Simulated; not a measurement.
**KBr: from Born charge to LO–TO splitting and polaron coupling**

Computed with DFT LDA, scalar-relativistic, plane waves, PAW. Plane waves to 420 eV; Γ-centred k mesh 6×6×6; fixed occupations. No spin polarisation. Phonons by linear response, acoustic sum rule imposed.

The cell is fixed (symmetry leaves no force on the atoms) and stands under -0.2 GPa:
Space group Pm-3m (No. 221). a = 3.841 Å, b = 3.841 Å, c = 3.841 Å, α = 90.00°, β = 90.00°, γ = 90.00°
| atom | site | symmetry | x | y | z |
| --- | --- | --- | --- | --- | --- |
| K | 1a | m-3m | 0.0000 | 0.0000 | 0.0000 |
| Br | 1b | m-3m | 0.5000 | 0.5000 | 0.5000 |

The cell is the ideal cubic caesium chloride prototype; this isn't the usual structure of the compound. The run warned that the force constants aren't converged on this k mesh, so the frequencies and all that is formed from them are rough.

Linear response gives ν_TO = 102.9 cm⁻¹, Born charges ±1.195 e (positive on K) and ε∞ = 3.115. The primitive cell holds 56.663 Å³, and the masses are 39.098 and 79.904 amu.

Q: Find ν_LO and the static dielectric constant.

A: The long-wave field adds a restoring force: ω_LO² − ω_TO² = Z*²e²/(ε_vac ε∞ μV). In these units ν_LO² − ν_TO² = 4.92064×10⁷ Z*²/(μ V ε∞) cm⁻², with μ = m₁m₂/(m₁ + m₂) = 26.253 amu: 15168 cm⁻². So ν_LO = √(102.9² + 15168) = 160.5 cm⁻¹, and the run gives 160.5. Lyddane–Sachs–Teller then gives ε0 = ε∞ (ν_LO/ν_TO)² = 7.58, against 7.58 in the run (it forms both from the same three quantities, so the match checks the arithmetic only). Between ν_TO and ν_LO the dielectric function is negative and an undamped crystal reflects fully: a reststrahlen band from 62.3 to 97.2 μm.

Q: What do the Clausius–Mossotti polarisability and the Szigeti charge come to?

A: With the Lorentz local field, α = (3V/4π)(ε∞ − 1)/(ε∞ + 2) = 5.59 Å³ for the pair, and e_S = 3Z*/(ε∞ + 2) = 0.70 e. The Born charge includes the electrons' response to the dipole's own local field, and e_S takes that enhancement out. The Lorentz field assumes point-like polarisable ions, a fair picture at this small ε∞.

Q: How strongly does a slow electron couple to the LO mode?

A: For one isotropic parabolic band, Fröhlich's constant is α_F = (1/ε∞ − 1/ε0) √(m* Ry/ħω_LO), with Ry = 13.606 eV, ħω_LO = 19.9 meV and m* in free-electron masses: α_F = 0.1890 × 26.15 × √m* = 4.94 √m*. The band mass isn't part of this run; for m* = 0.1, 0.3 and 1 it gives 1.56, 2.71, 4.94. In weak coupling the polaron lies α_F ħω_LO below the band edge (54 meV at m* = 0.3) with a mass m*(1 + α_F/6); past α_F of about 5 or 6 that expansion fails. A semilocal functional's ε∞ tends to be too large, which taken alone lowers α_F.

Cost: 1 run of about 2.4 core-minutes, on Intel Xeon Processor @ 2.50GHz (Skylake/Cascade Lake) (shared hosts).